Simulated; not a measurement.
Zincblende LuP, relaxed with r2SCAN in a plane-wave code. It is cubic, F-43m (No. 216); a = 6.137 Å in the conventional setting, 28.90 Å³ an atom. Around Lu lie 4 P at 2.66 Å; around P lie 4 Lu at 2.66 Å.

The axes x, y and z are those of this cell:
```yaml
crystal:
  lattice:
    - [0.00000, 3.06875, 3.06875]
    - [3.06875, 0.00000, 3.06875]
    - [3.06875, 3.06875, 0.00000]
  atoms:
    - { symbol: Lu, position: [0.00000, 0.00000, 0.00000] }
    - { symbol: P, position: [0.25000, 0.25000, 0.25000] }
```

Unstrained: The PBE gap is direct at X: 1.677 eV. With r2SCAN the gap is 1.984 eV and direct, at X. The HSE06 gap is direct at X: 2.436 eV. Meshes: PBE 8×8×8, r2SCAN 8×8×8, HSE06 6×6×6. Strains are changes of length per length. After each strain the atoms were relaxed again with r2SCAN within the symmetry that the strain leaves, so tilts or polar shifts that break it weren't tested; points keep the names that they have in the unstrained zone. All values are calculated for a non-magnetic cell, which may be hypothetical.

(1) Estimate what epitaxial -3.73 % in the xy plane, free normal strain +5.40 % does to the gap.

(2) One strain changed the r2SCAN stress by xx -1.24, yy -1.24, zz -1.24, xy -0.27, xz -0.27, yz -0.27 GPa (compression positive) and the gap by -0.009 eV (PBE), -0.012 eV (r2SCAN), -0.014 eV (HSE06). Which kind of strain was it, and roughly how large?

(3) Apply biaxial -5.01 % in x and y, z held. How far does the gap move, against the unstrained cell?

## Answers

(1) PBE: the gap goes from 1.677 to 1.253 eV (-0.424 eV). r2SCAN: the gap goes from 1.984 to 1.549 eV (-0.435 eV). HSE06: the gap goes from 2.436 to 1.981 eV (-0.455 eV). The r2SCAN energy rises by 10.9 meV an atom.

(2) Uniaxial +2.02 % along [111], other directions held. The pattern of the stress gives the kind; the size needs the stiffness, so it is an estimate.

(3) PBE: the gap goes from 1.677 to 1.261 eV (-0.416 eV). r2SCAN: the gap goes from 1.984 to 1.565 eV (-0.419 eV). HSE06: the gap goes from 2.436 to 1.997 eV (-0.439 eV). The r2SCAN energy rises by 64.0 meV an atom.

Spin-orbit coupling is left out.

The meshes of the hybrids are coarse, so their gaps aren't converged to the digits shown.

Wall times with 2 atoms in the input: PBE single point (4 runs), 2.4 to 3 s each; r2SCAN single point (4 runs), 5.7 to 7.8 s each; HSE06 single point (4 runs), 52 to 92 s each. They ran on 2 to 4 threads (processor not recorded). The times give a sense of scale, and aren't a controlled comparison. The program was a development build.
